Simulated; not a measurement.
Computed with an electronic-structure code, DFT PBE, scalar-relativistic, plane waves, PAW. Cutoff 420 eV, Γ-centred meshes of about 0.25 Å⁻¹ or finer for metals and 0.3 Å⁻¹ for insulators (2π included), Gaussian smearing. No spin polarisation.

These are static total energies at zero pressure.

Two relaxed structures of Ta6Mo:

A.

Space group R-3:H (No. 148). a = 12.289 Å, b = 12.289 Å, c = 2.871 Å, α = 90.00°, β = 90.00°, γ = 120.00°
```json
{"atom": "Ta", "site": "18f", "symmetry": "1", "x": "0.5220", "y": "0.6193", "z": "0.3493"}
{"atom": "Mo", "site": "3a", "symmetry": "-3.", "x": "0.0000", "y": "0.0000", "z": "0.0000"}
```

B.

Space group R-3m:H (No. 166). a = 4.671 Å, b = 4.671 Å, c = 19.855 Å, α = 90.00°, β = 90.00°, γ = 120.00°
```
atom  site  symmetry       x       y       z
  Ta    6c        3m  0.0000  0.0000  0.8592
  Ta    6c        3m  0.6667  0.3333  0.9031
  Ta    6c        3m  0.0000  0.0000  0.7127
  Mo    3a       -3m  0.0000  0.0000  0.0000
```

Task: Which is lower in energy, and by how much?

Result: B is lower, by 6 meV/atom. A has Ta and Mo ordered on bcc sites, space group R-3 (No. 148), 17.9 Å³/atom and no gap on its mesh; B has Ta and Mo ordered on bcc sites, space group R-3m (No. 166), 17.9 Å³/atom and no gap. Counting all near atoms (those within 1.25 times the shortest distance at each site; a plus sign parts nearer from farther groups), A and B both have Ta 8+6, Mo 8+6. Both come from trial cells of a structure search.

The k mesh leaves some 4 meV/atom of noise in the energy of each metallic cell. Spin–orbit coupling, which can matter for Ta, is left out. Trial moments fell under 0.15 μB along the way in R-3 and R-3m; another start might hold them. With atoms moved at random, B came back. A had no clear such test and can be a saddle point.

Wall time of the runs with 7 atoms in the input, where recorded: PBE single point (2 runs), 67 to 87 s each; PBE cell relaxation (2 runs), 8.8 to 15 min each. They ran on one thread of Arm Neoverse V2. Launch command: `dft run input.yaml --threads 1 --pin off --max-ram 2560MiB --backend cpu --events-out ev --progress --plain --runs-dir out`. The times give a sense of scale, and aren't a controlled comparison. The hosts were shared with other jobs. The program was a development build.
